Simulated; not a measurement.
**Ti₅SiMo under compression: one row to predict**

The cell was found from a structure generator's guess, not taken from experiment.

Computed with an electronic-structure code, DFT PBE, scalar-relativistic, plane waves, PAW. Plane waves to 420 eV, an 8×8×6 mesh through Γ for the 7-atom cell and 0.10 eV Gaussian smearing; no spin polarisation.

```cif
data_structure
_symmetry_space_group_name_H-M 'P4/mmm'
_symmetry_Int_Tables_number 123
_cell_length_a 4.4533
_cell_length_b 4.4533
_cell_length_c 6.1087
_cell_angle_alpha 90.000
_cell_angle_beta 90.000
_cell_angle_gamma 90.000
_cell_volume 121.15
loop_
_atom_site_label
_atom_site_type_symbol
_atom_site_symmetry_multiplicity
_atom_site_Wyckoff_symbol
_atom_site_fract_x
_atom_site_fract_y
_atom_site_fract_z
_atom_site_occupancy
Ti1 Ti 4 i 0.00000 0.50000 0.25791 1
Ti2 Ti 1 a 0.00000 0.00000 0.00000 1
Si1 Si 1 b 0.00000 0.00000 0.50000 1
Mo1 Mo 1 c 0.50000 0.50000 0.00000 1
```

The cell was set to several volumes, with shape and atoms relaxed at each where symmetry leaves them free. Pressure is positive in compression, and energies count from the lowest row. No row has a gap on its mesh.

```
row  V (Å³/atom)  P (GPa)  ΔE (meV/atom)
  1       15.230    18.43          108.3
  2       15.749        ?              ?
  3       16.269     7.94           24.7
  4       16.788     3.70            5.9
  5       17.307     0.00            0.0
  6       17.826    -3.21            5.2
  7       18.345    -5.98           20.2
  8       19.038    -9.09           52.9
```

**Question.** Find B = −V·ΔP/ΔV from rows 4 and 6 and from rows 1 and 3, and from the two its slope B′ and its value B0 at zero pressure.

**Answer.** Rows 4 and 6 give −(16.788 + 17.826)/2 × (-3.21 − (3.70))/(17.826 − 16.788) = 115.2 GPa at a mean pressure of 0.25 GPa. Rows 1 and 3 give −(15.230 + 16.269)/2 × (7.94 − (18.43))/(16.269 − 15.230) = 159.0 GPa at a mean pressure of 13.19 GPa. So B′ = (159.0 − 115.2)/(13.19 − (0.25)) = 3.38 and B0 = 115.2 − 3.38 × (0.25) = 114.4 GPa. A third-order Birch–Murnaghan fit to all the energies gives B0 = 114.1 GPa and B′ = 3.6.

**Question.** Estimate the pressure and energy of row 2.

**Answer.** From row 5, V0 = 17.307 × (1 + (0.00)/114.4) = 17.307 Å³/atom. Murnaghan's form P = (B0/B′)·[(V0/V)^B′ − 1] gives (114.4/3.38) × [(17.307/15.749)^3.38 − 1] = 12.71 GPa; the computed pressure is 12.81 GPa, so the estimate is off by -0.10 GPa. The work of compression from row 3, with the mean of the two pressures, gives ΔE = 24.7 + (12.71 + 7.94)/2 × (16.269 − 15.749)/160.2 × 1000 = 58.2 meV/atom (1 eV/Å³ = 160.2 GPa); the computed value is 58.0 meV/atom.

All volumes keep the k mesh of the relaxed cell. A later test with randomly moved atoms came back to the same energy, though modes that don't fit the test's cell weren't probed.

Wall-clock times with 7 atoms in the input, where recorded: PBE fixed-volume relaxation (7 runs), 42 to 63 s each; PBE cell relaxation (2 runs), 41 to 61 s each. They ran on one thread of Intel Xeon 6975P-C (Granite Rapids). Launch command: `dft run input.yaml --threads 1 --pin off --max-ram 2560MiB --backend cpu --events-out ev --progress --plain --runs-dir out`. Each time covers all that its run computed. The hosts were shared, so the times are rough. The program was a development build.
